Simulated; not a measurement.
TiBr2F: from a guess to a relaxed structure

All numbers below come from DFT PBE, scalar-relativistic, plane waves, PAW. Cutoff 420 eV, Gaussian smearing, Γ-centred meshes. Cell and atoms relax first on a coarse mesh and then on a finer one. In between, the cell is made exact in the group found at 0.06 Å. In metals the finer mesh still leaves noise of several meV/atom or more. The steps can't lower the symmetry of their start. Collinear spin, starting moments Ti 1.0 μB; they died out on the coarse mesh, so the last step has no spin.

Recipe of this trial structure of TiBr2F: random cell by space group and Wyckoff sites (P6/mmm, No. 191). The dimensions are guesses.

```xyz
4
Lattice="3.7510 0.0000 0.0000 -1.8755 3.2484 0.0000 0.0000 0.0000 7.6787" Properties=species:S:1:pos:R:3 pbc="T T T"
Ti    0.0000    0.0000    3.8394
Br    0.0000    0.0000    6.1944
Br    0.0000    0.0000    1.4844
F     0.0000    0.0000    0.0000
```

The zero of energy is the elements' standard structures at the same level (F₂ as a molecule); no fitted shifts are applied. The references include crystalline Br.

Question: What does it relax into?

Answer: The symmetry stays P6/mmm (No. 191). The volume per atom grows by 16.7 %, from 23.4 to 27.3 Å³. The shortest distance goes from 1.48 Å (Br–F) to 2.31 Å (Ti–Br). The ratio c/a of the conventional cell changes by a factor of 1.23. The energy falls by about 3.3 eV/atom (the start's value is from the coarse mesh). Conventional cell: a = 3.689 Å, c = 9.266 Å. Ti has 2 Br at 2.31 Å; Br is surrounded by 1 Ti at 2.31 Å and 1 F at 2.32 Å; F is surrounded by 2 Br at 2.32 Å.

```cif
data_structure
_symmetry_space_group_name_H-M 'P6/mmm'
_symmetry_Int_Tables_number 191
_cell_length_a 3.6890
_cell_length_b 3.6890
_cell_length_c 9.2663
_cell_angle_alpha 90.000
_cell_angle_beta 90.000
_cell_angle_gamma 120.000
_cell_volume 109.21
loop_
_atom_site_label
_atom_site_type_symbol
_atom_site_symmetry_multiplicity
_atom_site_Wyckoff_symbol
_atom_site_fract_x
_atom_site_fract_y
_atom_site_fract_z
_atom_site_occupancy
Ti1 Ti 1 b 0.00000 0.00000 0.50000 1
Br1 Br 2 e 0.00000 0.00000 0.74981 1
F1 F 1 a 0.00000 0.00000 0.00000 1
```

Question: Give its energy and gap.

Answer: The energy over the elements is −0.25 eV/atom. The gap on the 12×12×6 mesh of the 4-atom cell is 0 eV (a metal).

The last run used Gaussian smearing of 0.10 eV. In such compounds of Ti a zero gap at this level may well be an artefact, since no Hubbard U is applied. An odd number of electrons in the primitive cell allows no gap without spin; a larger cell or a magnetic state could open one. The reference form of Br is held partly by dispersion forces, which this level lacks. A structure relaxed within its symmetry needn't be a true minimum. Another cell of TiBr2F relaxed alike but with spin, in P6/mmm, lies 1.27 eV/atom lower, so this cell isn't the stable form at this level.

Wall-clock times with 4 atoms in the input, where recorded: PBE single point, 22 s; PBE cell relaxation (3 runs), 2.9 to 7 min each. They ran on one thread of Intel Xeon at 2.5 GHz (Skylake/Cascade Lake). Launch command: `dft run input.yaml --threads 1 --pin off --max-ram 2560MiB --backend cpu --events-out ev --progress --plain --runs-dir out`. Each time covers all that its run computed. The hosts were shared, so the times are rough. The program was a development build.
